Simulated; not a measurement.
Forms of BeCd2Se3: one energy to predict

Method: DFT PBE, scalar-relativistic, plane waves, PAW. Settings: cutoff 420 eV, Γ-centred meshes spaced at most about 0.3 Å⁻¹, and about 0.25 Å⁻¹ or finer for metals (2π included), Gaussian smearing. No spin polarisation.

All energies are static (0 K, no zero-point motion). Rows are sorted by volume; energies count from the lowest form computed. Coordination counts Se atoms around Be and Cd (those within 1.25 times the shortest such distance or 1.15 times the sum of covalent radii; a plus sign parts nearer from farther groups; the shortest distance is added where it is long for a bond; a slash parts the counts of unlike sites).

| row | form | source | atoms | coordination | V (Å³/atom) | gap on mesh (eV) | ΔE (meV/atom) |
| --- | --- | --- | --- | --- | --- | --- | --- |
| 1 | P-3m1 | invented | 6 | Be 6+2 from 3.7 Å, Cd 3 | 21.2 | 0 | 412 |
| 2 | P4mm | invented | 6 | Be 1+4, Cd 4/8 from 3.1 Å | 22.4 | 0 | 0 |
| 3 | P-4m2 | invented | 6 | Be 2 from 2.6 Å, Cd 6 | 23.9 | 0 | 310 |
| 4 | P6/mmm | invented | 6 | Be 12 from 4.0 Å, Cd 6 | 27.3 | 0 | 686 |
| 5 | P-4m2 | invented | 6 | Be 4 from 2.6 Å, Cd 5 | 27.3 | 0 | ? |

The cell of row 5:

```
CELL_PARAMETERS angstrom
3.70491 0.00000 0.00000
0.00000 3.70491 0.00000
0.00000 0.00000 11.92980
ATOMIC_POSITIONS crystal
Be 0.00000 0.00000 0.00000
Cd 0.50000 0.00000 0.41030
Cd 0.00000 0.50000 0.58970
Se 0.50000 0.00000 0.65048
Se 0.00000 0.50000 0.34952
Se 0.50000 0.50000 0.00000
```

Question: How far above the lowest form does the open row lie?

Answer: 44 meV/atom, which puts it above row 2 and below row 3. Counting Se atoms around Be and Cd, row 5 has Be 4 from 2.6 Å, Cd 5 and the lowest form (row 2) has Be 1+4, Cd 4/8 from 3.1 Å.

An observed structure of this formula, if there is one, may be missing.

No dispersion correction is applied, so the spacing and binding between layers, chains or molecules are poorly described (P-4m2 at 27.3 Å³/atom), and this can change margins and order among such cells. The zero gap of P-4m2 at 27.3 Å³/atom, P6/mmm may come from the functional, which often closes small gaps. Cells relaxed within their symmetry can be saddle points. Some types were kept out of the candidates beforehand, so the set may lack a known form.
